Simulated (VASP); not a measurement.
# ZnCu₂SnSe₄: Mössbauer parameters, 5 variants

ZnCu₂SnSe₄, I-4 (no. 82), 8 atoms in the cell. PBE, Moessbauer parameters; PAW potentials Sn_d, Se, Zn, Cu (PBE set).

| Cell | Quadrupole splitting of Sn (mm/s) | Time (s) |
|---|---|---|
| as given | 0.024 | 79 |
| last atom moved along z (Å) = 0.01 | 0.024 | 127 |
| last atom moved along z (Å) = 0.02 | 0.024 | 128 |
| last atom moved along z (Å) = 0.05 | 0.024 | 126 |
| last atom moved along z (Å) = 0.1 | -0.026 | 134 |

Limits: row 5: where the asymmetry is near 1, two components of opposite sign are almost equal, so the sign of Vzz can flip with a small change.

## Input of the first row

INCAR:
```
SYSTEM = ZnCu2SnSe4
  GGA = PE
  PREC = Accurate
  ENCUT = 450
  EDIFF = 1E-7
  LREAL = .FALSE.
  LASPH = .TRUE.
  ALGO = Normal
  NELM = 120
  LWAVE = .FALSE.
  LCHARG = .FALSE.
  ISMEAR = 0
  SIGMA = 0.02
  KPAR = 4
  LEFG = .TRUE.
  QUAD_EFG = -132 0 150 -220
```

KPOINTS:
```
k-points
0
Gamma
  6 6 6
```

POSCAR:
```
ZnCu2SnSe4
1.0
   -2.8856370000      2.8856370000      5.7398310000
    2.8856370000     -2.8856370000      5.7398310000
    2.8856370000      2.8856370000     -5.7398310000
Sn Se Zn Cu
1 4 1 2
Direct
    0.5000000000      0.5000000000      0.0000000000
    0.3634660000      0.8897130000      0.9932200000
    0.8964930000      0.3702460000      0.0067800000
    0.1102870000      0.1035070000      0.4737530000
    0.6297540000      0.6365340000      0.5262470000
    0.7500000000      0.2500000000      0.5000000000
    0.0000000000      0.0000000000      0.0000000000
    0.2500000000      0.7500000000      0.5000000000
```

Commands:
```
cat potpaw_PBE.64/Sn_d/POTCAR potpaw_PBE.64/Se/POTCAR potpaw_PBE.64/Zn/POTCAR potpaw_PBE.64/Cu/POTCAR > POTCAR
mpirun -np 4 vasp_std > vasp.out
```

VASP 6.6.1 took 79 s on 4 cores (Intel Xeon 6975P-C (Granite Rapids)), a shared host.
